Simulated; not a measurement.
Li started on a B site in zincblende BN, 64 atoms, charge −2

All numbers come from an electronic-structure code (PAW, plane waves, no spin–orbit coupling) at the single k point (¼, ¼, ¼) without its symmetry partners. The atoms were relaxed with PBEsol in a fixed cell; other functionals are single points on those atoms unless said otherwise. The valence top and gap of the host come from its small cell on a dense mesh, with the band extrema sought between the mesh points, lined up by the mean potential, PBEsol gap 4.30 eV, HSE06 (atoms relaxed with HSE06) gap 5.80 eV. The charge correction uses an assumed dielectric constant of 7.1.

Relaxed structure:

```
B Li N
1.0
     7.21159    0.00000    0.00000
     0.00000    7.21159    0.00000
     0.00000    0.00000    7.21159
B Li N
31 1 32
Direct
  0.99938 0.00029 0.99963
  0.99933 0.00023 0.49975
  0.99933 0.50040 0.99957
  0.99941 0.50030 0.49965
  0.49950 0.00023 0.99957
  0.49941 0.00031 0.49965
  0.49941 0.50030 0.99966
  0.24982 0.25071 0.00026
  0.25043 0.25133 0.50419
  0.24973 0.74996 0.99911
  0.25021 0.74951 0.49531
  0.74907 0.25062 0.99911
  0.74862 0.25111 0.49531
  0.74899 0.74989 0.99999
  0.74821 0.74910 0.50383
  0.24982 0.00092 0.25006
  0.24973 0.99976 0.74931
  0.25043 0.50483 0.25068
  0.25022 0.49596 0.74887
  0.74906 0.99976 0.24997
  0.74899 0.00065 0.74923
  0.74862 0.49596 0.25045
  0.74821 0.50448 0.74844
  0.00002 0.25072 0.25006
  0.99887 0.25062 0.74930
  0.99887 0.74996 0.24997
  0.99976 0.74989 0.74923
  0.50394 0.25133 0.25068
  0.49507 0.25111 0.74886
  0.49506 0.74952 0.25045
  0.50359 0.74910 0.74845
  0.49872 0.49965 0.49899
  0.12485 0.12575 0.12510
  0.12221 0.12311 0.62501
  0.12221 0.62566 0.12245
  0.12469 0.62531 0.62465
  0.62477 0.12311 0.12246
  0.62440 0.12559 0.62465
  0.62441 0.62530 0.12493
  0.63777 0.63867 0.63801
  0.37512 0.37601 0.12504
  0.36139 0.36229 0.63855
  0.37456 0.87807 0.12246
  0.37489 0.87566 0.62461
  0.87717 0.37546 0.12246
  0.87476 0.37579 0.62461
  0.87455 0.87545 0.12494
  0.87691 0.87781 0.62495
  0.37512 0.12570 0.37536
  0.37456 0.12311 0.87741
  0.36139 0.63920 0.36162
  0.37490 0.62527 0.87501
  0.87716 0.12312 0.37480
  0.87455 0.12559 0.87480
  0.87477 0.62527 0.37514
  0.87691 0.62561 0.87715
  0.12480 0.37601 0.37536
  0.12221 0.37546 0.87741
  0.12221 0.87807 0.37481
  0.12469 0.87545 0.87480
  0.63830 0.36230 0.36164
  0.62437 0.37579 0.87501
  0.62437 0.87566 0.37514
  0.62471 0.87781 0.87716
```

Chemical potentials μ are those of reference phases of the elements at zero temperature by the same functional (the usual solids, diamond for C, grey Sn, and the molecules H2, N2, O2, F2, Cl2, Br2 and S8).

```csv
functional,E(defect) − E(host) − Σ nμ + q·E_VBM (eV),monopole (eV),alignment (eV),formation energy at E_F = VBM (eV),moment (μB),"wall time, shared host"
PBEsol,7.07,1.60,0.09,8.76,0 (no spin),4.9 s on NVIDIA GB300 (relaxation)
```

Q: Estimate the formation energy and moment that HSE06 (atoms relaxed with HSE06) gives on these atoms.

A: 10.38 eV at E_F = VBM (8.67 eV before the monopole term 1.60 eV and the alignment 0.11 eV), moment 0 (no spin).

Q: How does the monopole term follow by hand for this cubic cell?

A: q²·α·e²/(4πε₀)/(2εL) with the Madelung constant α = 2.837 and e²/4πε₀ = 14.40 eV·Å: 4 × 2.837 × 14.40 / (2 × 7.1 × 7.212) = 1.60 eV.

HSE06 (atoms relaxed with HSE06) one-electron levels near the gap (the ten most localised at most), from the host's valence top, not corrected for the charge's images:

| level (eV) | spin | filling | atoms sharing it | element of the atom with most weight |
| --- | --- | --- | --- | --- |
| -0.22 | both | 2.00 | 3.9 | N |
| 0.31 | both | 2.00 | 9.1 | N |
| 0.31 | both | 2.00 | 9.1 | N |

All elements are taken at their own reference at once; growth conditions shift these energies, within the limits that competing phases set.

One k point and a cell of this size can leave errors of several tenths of an eV in such numbers.
